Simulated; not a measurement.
Computed with an electronic-structure code, DFT PBE, scalar-relativistic, plane waves, PAW. All cells share a 420 eV cutoff and Γ-centred k meshes spaced at most about 0.3 Å⁻¹ (about 0.25 or finer for metals, 2π included). No spin polarisation.

Temperature and zero-point effects are left out.

Compare these two cells of TiSi3N4, each relaxed at this level.

A.

```
CELL_PARAMETERS angstrom
3.04696 -4.17637 0.00000
3.04696 4.17637 0.00000
0.00000 0.00000 2.82847
ATOMIC_POSITIONS crystal
Ti 0.00000 0.00000 0.50000
Si 0.00000 0.50000 0.00000
Si 0.50000 0.50000 0.50000
Si 0.50000 0.00000 0.00000
N 0.71434 0.71434 0.00000
N 0.73557 0.26443 0.50000
N 0.26443 0.73557 0.50000
N 0.28566 0.28566 0.00000
```

B.

```
CELL_PARAMETERS angstrom
2.80175 0.00000 0.00000
0.00000 4.22391 0.00000
0.00000 0.00000 6.13339
ATOMIC_POSITIONS crystal
Ti 0.50000 0.50000 0.00000
Si 0.00000 0.00000 0.75288
Si 0.00000 0.00000 0.24712
Si 0.50000 0.50000 0.50000
N 0.00000 0.50000 0.70799
N 0.50000 0.00000 0.00000
N 0.00000 0.50000 0.29201
N 0.50000 0.00000 0.50000
```

**Question.** Which would you expect to be lower, and how large is the difference?

**Answer.** B is lower, by 8 meV/atom. A has Ti and Si ordered on rock salt sites, space group Cmmm (No. 65), 9.0 Å³/atom and no gap on its mesh; B has Ti and Si ordered on rock salt sites, space group Pmmm (No. 47), 9.1 Å³/atom and no gap. Counting N atoms around Si and Ti (those within 1.25 times the shortest such distance or 1.15 times the sum of covalent radii; a plus sign parts nearer from farther groups; a slash parts the counts of unlike sites), A has Ti 6, Si 6 and B has Ti 6, Si 4+2/6. In A, Ti is surrounded by 6 N at 2.21–2.24 Å, 2 Ti at 2.83 Å and 10 Si at 2.95–3.05 Å; around Si on a site of symmetry 2/m lie 6 N at 2.08–2.10 Å, 8 Si at 2.83–3.05 Å and 4 Ti at 2.95 Å; N on a site of symmetry 2mm has 2 Si at 1.93 Å, 2 Si at 2.10 Å and 2 Ti at 2.24 Å; 2 more sites not described. In B, Ti is surrounded by 2 N at 2.11 Å, 4 N at 2.27 Å, 2 Ti at 2.80 Å and 10 Si at 2.95–3.07 Å; around Si on a site of symmetry mm2 lie 6 N at 2.06–2.13 Å, 2 Si at 2.80 Å, 4 Ti at 2.95 Å and 6 Si at 2.97–3.10 Å; N on a site of symmetry mm2 has 2 Si at 1.89 Å, 2 Si at 2.13 Å and 2 Ti at 2.27 Å; 3 more sites not described. Both come from invented guesses. The lowest form computed isn't among them: it has space group Pm (No. 6), 11.0 Å³/atom and lies 0.65 eV/atom below the best shown.

The k mesh leaves some 4 meV/atom of noise in the energy of each metallic cell. Cells relaxed within their symmetry can be saddle points. Some candidate types were left out of the draw beforehand, so a known form may be missing.
